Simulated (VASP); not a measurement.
The system is Li3P.

```
P Li
1.0
     0.00000    3.00979    3.00979
     3.00979    0.00000    3.00979
     3.00979    3.00979    0.00000
P Li
1 3
Cartesian
  0.0000 0.0000 0.0000
  3.0098 3.0098 3.0098
  1.5049 1.5049 1.5049
  4.5147 4.5147 4.5147
```

The cell comes from a database or a generator and needn't be the stable form of this composition.

The cell isn't the ideal one: cell and atoms relaxed from a first guess.

```yaml
Program: VASP 6.6.1
Task: relaxation of cell and atoms
Functional: PBE
Potentials_or_basis: VASP PAW PBE potentials, release 64 (P, Li_sv)
Cutoff: 600 eV
k_mesh: 11 × 11 × 11
Occupations: fermi-dirac, width 0.05 eV
Spin: no spin polarisation
```

At the start: pressure -1.9 GPa; volume 13.63 Å³/atom.

**Question.** How do energy, volume and symmetry change on relaxing?

**Answer.** Over 3 steps the energy falls by 3.7 meV/atom and the volume is 13.03 Å³/atom (-4.4 %); space group Fm-3m (No. 225, to 0.05 Å).

Step by step:
| step | energy change (eV) | largest force (eV/Å) | pressure (GPa) | volume (Å³) |
| --- | --- | --- | --- | --- |
| 1 | 0.0000 | 0.0000 | -1.88 | 54.53 |
| 2 | -0.0112 | 0.0000 | -0.98 | 53.28 |
| 3 | -0.0149 | 0.0000 | -0.04 | 52.11 |

Final structure:
```
P Li
1.0
     0.00000    2.96465    2.96465
     2.96465    0.00000    2.96465
     2.96465    2.96465    0.00000
P Li
1 3
Direct
  0.00000 0.00000 0.00000
  0.50000 0.50000 0.50000
  0.25000 0.25000 0.25000
  0.75000 0.75000 0.75000
```

Caveat: the cutoff is under 1.25 times the usual one of these potentials, so pressure, stress and relaxed cells hold a basis-set (Pulay) error.

Cost: the PBE cell relaxation behind this (4 atoms in its input) needed 3 min on one MPI rank of Intel Xeon 6975P-C (Granite Rapids). The command was `mpirun -np 1 vasp_std > vasp.out`. The host was shared, so the time is rough.
